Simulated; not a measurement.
## Which starts lead to the lowest Zr4ScCu cell?

The calculation used DFT PBE, scalar-relativistic, plane waves, PAW. The screen uses 420 eV, coarse Γ-centred meshes (up to 0.6 Å⁻¹ on the start cell), Gaussian smearing of 0.2 eV, tolerances of 0.08 eV/Å and 0.8 GPa and 16 steps at most, with the symmetry of each start kept. No spin polarisation. Energies are free energies per atom, good to about 0.1 eV/atom between metallic cells, end volumes are rough, and groups of ends are read at 0.1 Å.

The candidates are structure types from databases with the species swapped and random cells on Wyckoff sites, with guessed sizes.

| # | made from | sites | V start (Å³/atom) |
| --- | --- | --- | --- |
| 1 | ErCu4Ag cell (F-43m) | Zr 16e; Sc 4a; Cu 4c | 15.0 |
| 2 | random sites (P4/mmm) | Zr 4i; Sc 1c; Cu 1b | 16.3 |
| 3 | random sites (Cmmm) | Zr 8n; Sc 2b; Cu 2a | 17.5 |
| 4 | random sites (Cmmm) | Zr 8m; Sc 2c; Cu 2d | 17.8 |
| 5 | random sites (F-43m) | Zr 16e; Sc 4b; Cu 4c | 16.5 |
| 6 | CeSiNi4 cell (Cmmm) | Zr 4i, 4f; Sc 2a; Cu 2c | 15.6 |
| 7 | random sites (Pmmm) | Zr 4u; Sc 1d; Cu 1h | 18.0 |
| 8 | random sites (P6/mmm) | Zr 2e, 2c; Sc 1a; Cu 1b | 16.7 |
| 9 | random sites (P-6m2) | Zr 2i, 2h; Sc 1b; Cu 1a | 16.9 |
| 10 | random sites (Cmmm) | Zr 8n; Sc 2c; Cu 2b | 17.5 |
| 11 | random sites (I4/mmm) | Zr 4e, 4d; Sc 2b; Cu 2a | 18.5 |
| 12 | random sites (P4/mmm) | Zr 4l; Sc 1d; Cu 1c | 17.3 |
| 13 | MgInCu4 cell (F-43m) | Zr 16e; Sc 4a; Cu 4d | 14.9 |
| 14 | random sites (F-43m) | Zr 16e; Sc 4c; Cu 4a | 19.8 |
| 15 | TmAlNi4 cell (Cmmm) | Zr 4i, 4f; Sc 2d; Cu 2b | 16.8 |
| 16 | TaTiTe4 cell (P-3m1) | Zr 2d, 2d; Sc 1a; Cu 1b | 16.6 |
| 17 | random sites (P6mm) | Zr 2b, 2b; Sc 1a; Cu 1a | 17.8 |
| 18 | ZrTiS4 cell (P-3m1) | Zr 2d, 2d; Sc 1b; Cu 1a | 17.8 |
| 19 | LaNi4Rh cell (Cmmm) | Zr 4i, 4f; Sc 2b; Cu 2d | 17.1 |
| 20 | random sites (P4/m) | Zr 4k; Sc 1a; Cu 1c | 18.1 |
| 21 | random sites (P6/mmm) | Zr 4h; Sc 1a; Cu 1b | 19.7 |
| 22 | ZrNbFe4 cell (F-43m) | Zr 16e; Sc 4c; Cu 4b | 18.0 |

Question: Rank the ends, and say which starts fall together.

Answer: The lowest end has space group P-3m1 (No. 164) and 22.0 Å³/atom; candidates 16 and 18 both fall into it. The lowest start before relaxing, candidate 22, ends 0.34 eV/atom higher, so unrelaxed energies would have misled.

```tsv
#	E start (eV/atom)	E end (eV/atom)	end group	V end (Å³/atom)	finished	same end as
16	1.74	0.00	P-3m1	22.0	yes	-
18	1.81	0.00	P-3m1	22.2	yes	16
21	1.74	0.11	P6/mmm	21.1	yes	-
6	1.22	0.15	Cmmm	23.0	yes	-
19	0.94	0.15	Cmmm	23.0	yes	6
17	0.92	0.15	P6/mmm	21.3	yes	-
9	0.89	0.15	P6/mmm	21.2	yes	17
10	1.54	0.15	P6/mmm	21.3	yes	17
4	1.24	0.24	P4/mmm	22.0	yes	-
7	2.84	0.28	Pmmm	22.2	yes	-
20	2.00	0.30	P4/m	22.2	stopped early	-
22	0.63	0.34	F-43m	22.5	yes	-
1	1.44	0.34	F-43m	22.5	yes	22
13	1.44	0.34	F-43m	22.5	yes	22
3	1.20	0.43	Cmmm	22.3	yes	-
2	2.57	0.48	P4/mmm	24.7	yes	-
15	1.45	0.67	Cmmm	24.6	yes	-
11	1.84	0.99	I4/mmm	27.2	yes	-
12	5.45	1.37	P4/mmm	28.1	yes	-
8	4.86	1.47	P6/mmm	36.0	yes	-
14	4.66	1.55	F-43m	35.2	yes	-
5	7.30	2.10	F-43m	33.5	yes	-
```

Energies count from the lowest end; groups are read at 0.1 Å. Cells stopped early, at the step cap or the time limit, are upper bounds. Ends are matched loosely, so a merged end can be a slightly distorted copy, and ends listed apart can be strained forms of one structure.

A magnetic state wasn't ruled out in cells without spin, among them P-3m1, P6/mmm at 21.1 Å³/atom, Cmmm, P6/mmm at 21.3 Å³/atom. The runs shown took about 44 CPU minutes on Arm Neoverse N1, a shared host. Some types were kept out of the candidates beforehand, so the set may lack a known form.
